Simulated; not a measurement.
Relaxing YbN in the rocksalt type

First guess:

```yaml
crystal:
  lattice:
    - [0.00000, 2.32523, 2.32523]
    - [2.32523, 0.00000, 2.32523]
    - [2.32523, 2.32523, 0.00000]
  atoms:
    - { symbol: Yb, position: [0.00000, 0.00000, 0.00000] }
    - { symbol: N, position: [0.50000, 0.50000, 0.50000] }
```

Method: DFT, PBE, PAW with the program's default frozen-core files, scalar-relativistic.

Cell and atoms relax within the symmetry of the start on a 14×14×14 k mesh with 0.08 eV Fermi–Dirac smearing.

The start is built from a prototype, known or not as a phase of this compound; the cutoff is 420 eV.

Where the f shell is localised, expect the real compound to differ from this run without U.

Spin–orbit coupling is left out, though it moves levels of the heavy atoms by tenths of an eV or more.

Question: What is the pressure of the first guess?

Answer: 16.67 GPa.

Question: What does it relax to?

Answer: a = 4.801 Å, b = 4.801 Å, c = 4.801 Å, α = 90.00°, β = 90.00°, γ = 90.00° (conventional cell), 13.83 Å³ per atom:
```
CELL_PARAMETERS angstrom
0.00000 2.40047 2.40047
2.40047 0.00000 2.40047
2.40047 2.40047 0.00000
ATOMIC_POSITIONS crystal
Yb 0.00000 0.00000 0.00000
N 0.50000 0.50000 0.50000
```

Question: How much energy does the relaxation release?

Answer: 60 meV/atom.

Time and hardware: the run behind this (2 atoms in its input) took 20 s (wall time) on one thread (processor not recorded). The program was a development build.
